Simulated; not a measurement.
Relaxing nickel (omega (AlB2-type))

Theory: DFT, BLYP, plane waves (420 eV) with PAW, scalar-relativistic. The PAW files were generated under PBE, with cores re-solved for the functional.

k-point mesh 9×9×13, Fermi-Dirac smearing 0.05 eV, starting moments 0.80 ×3 μB. Cell and atoms relax.

Starting structure:

```
CELL_PARAMETERS angstrom
3.95407 0.00000 0.00000
-1.97704 3.42433 0.00000
0.00000 0.00000 2.42385
ATOMIC_POSITIONS crystal
Ni 0.00000 0.00000 0.00000
Ni 0.33333 0.66667 0.50000
Ni 0.66667 0.33333 0.50000
```

Task: What cell does the relaxation end in?

Result: P6/mmm (spin ignored) with a = 4.057 Å, c = 2.460 Å (c/a = 0.606); 11.69 Å³ per atom against 10.94 at the start (6.9 %).

Task: How much energy does the relaxation gain?

Result: 28.6 meV per atom.

Task: Which magnetic state does it end in?

Result: ferromagnetic, net 0.64 μB per atom; moments 0.69 ×2, 0.64 μB.

Timing: the BLYP relaxation behind this (3 atoms in its input) needed 67 s of wall time on 2 threads of Intel Xeon Platinum 8375C (Ice Lake). The host was shared with other jobs. The program was a development build.
